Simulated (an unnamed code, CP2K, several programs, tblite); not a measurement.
Energy against volume for an ordered 4-atom cell of NaTlS₂ on the wurtzite lattice (P3m1), at fixed shape and fractional coordinates, computed by several methods (PBE and r2SCAN, where shown, with plane waves in the unnamed code); the cell shown is that of r2SCAN. With free coordinates or axes held, a curve is too stiff, and on another method's shape its minimum isn't the method's own volume. The symmetry is P3m1 (No. 156, trigonal); a = 4.231 Å, c = 7.336 Å in the conventional setting, 28.43 Å³ an atom. Na is surrounded by 4 S at 2.63–2.85 Å; Tl is surrounded by 4 S at 2.39–2.69 Å; S is surrounded by 3 Tl at 2.69 Å and 1 Na at 2.85 Å; S is surrounded by 1 Tl at 2.39 Å and 3 Na at 2.63 Å. (Calculated; spin-unpolarised; the phase may be known or hypothetical.) Energies count from each curve's lowest point; fits are third-order Birch-Murnaghan.

```
Na Tl S
1.0
     4.23112    0.00000    0.00000
    -2.11556    3.66426    0.00000
     0.00000    0.00000    7.33620
Na Tl S
1 1 2
Cartesian
  0.0000 2.4428 -0.0843
  2.1156 1.2214 3.8853
  0.0000 2.4428 2.7608
  2.1156 1.2214 6.2766
```

PBE, on the shape of its own relaxed cell:
```tsv
V (Å³/atom)	E (meV/atom)
27.760	12.60
28.646	2.96
29.532	0.00
30.418	2.61
31.304	9.86
```
V₀ = 29.53 Å³ an atom and B₀ = 33 GPa.

light PBE (260 eV and a coarse mesh), on the shape of the cell shown:

| V (Å³/atom) | E (meV/atom) |
| --- | --- |
| 26.160 | 51.11 |
| 27.298 | 22.65 |
| 28.435 | 4.01 |
| 29.572 | 0.00 |
| 30.710 | 0.50 |
| 31.847 | 19.47 |

The points scatter about the fit by more than 0.3 meV an atom, since at so low a cutoff the number of plane waves jumps with the volume, so no fit is quoted.

Q: PBE/DZVP (CP2K), on the shape of the cell shown, gives
```tsv
V (Å³/atom)	E (meV/atom)
25.023	113.90
26.729	41.47
28.435	7.10
30.141	0.00
31.847	12.84
```
What equilibrium volume and bulk modulus follow?

A: V₀ = 29.81 Å³ an atom and B₀ = 34 GPa.

GFN2-xTB (tblite), on the shape of the cell shown, as a cluster of 72 atoms at the zone centre:
```
V (Å³/atom)  E (meV/atom)
     25.023         41.62
     26.729          0.00
     28.435          5.86
     30.141          0.95
     31.847         25.15
```
The points scatter about the fit by more than 0.3 meV an atom, so no fit is quoted.

Q: PBE/SZV (CP2K), on the shape of the cell shown, gives
```
V (Å³/atom)  E (meV/atom)
     25.023         83.59
     26.729         22.03
     28.435          0.00
     30.141          6.95
     31.847         35.16
```
What equilibrium volume and bulk modulus follow?

A: V₀ = 28.81 Å³ an atom and B₀ = 43 GPa.

Wall times, where recorded: PBE single point in the unnamed code (11 runs, 4 atoms), 0.96 to 3.5 s each on 2 threads. They ran on Arm Neoverse V1. The times give a sense of scale. The hosts were shared, and the unnamed code was a development build.
